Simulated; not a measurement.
Input and command of a calculation (plane waves; scalar-relativistic PAW potentials unless the input names others):

```yaml
crystal:
  lattice:
    - [3.5831986662, 0.0, 0.0]
    - [-1.7915993331, 3.1031410717, 0.0]
    - [0.0, 0.0, 32.0]
  atomss:
    - { symbol: Pt, position: [0.0, 0.0, 0.5] }
    - { symbol: Se, position: [0.3333333333, 0.6666666667, 0.5466518039] }
    - { symbol: Se, position: [0.3333333333, 0.6666666667, 0.4533481961] }
  periodic: [true, true, false]
basis:
  ecutwfc: 420
kpoints:
  mp_grid: { grid: [12, 12, 1] }
hamiltonian:
  xc: pbe
  dispersion: d3bj
scf:
  occupations: { method: gaussian, width: 0.1 }
  max_iter: 60
output:
  forces: true
  eigenvalues: true
  stress: true
```

```bash
dft run input.yaml --threads 2 --pin off --max-ram 5120MiB --backend cpu --events-out ev --progress --plain --runs-dir out
```

**Question.** What is wrong with this input?

**Answer.** The program refuses it, because of a misspelt key (the key crystal.atoms typed as atomss). With the key spelt rightly it is accepted.

Abridged log:
```
Error: YAML parse error: error: line 6 column 3: unknown field `atomss`, expected one of checkpoint, saddle_side, structure_sha256, lattice, periodic, space_group, setting, atoms, reduce_to_primitive, conventional_axes, supercell, defects, symmetry, host
 --> <input>:6:3
  |
4 |     - [-1.7915993331, 3.1031410717, 0.0]
5 |     - [0.0, 0.0, 32.0]
6 |   atomss:
  |   ^ unknown field `atomss`, expected one of checkpoint, saddle_side, structure_sha256, lattice, periodic, space_group, setting, atoms, reduce_to_primitive, conventional_axes, supercell, defects, symmetry, host
7 |     - { symbol: Pt, position: [0.0, 0.0, 0.5] }
8 |     - { symbol: Se, position: [0.3333333333, 0.6666666667, 0.546651…
  |
```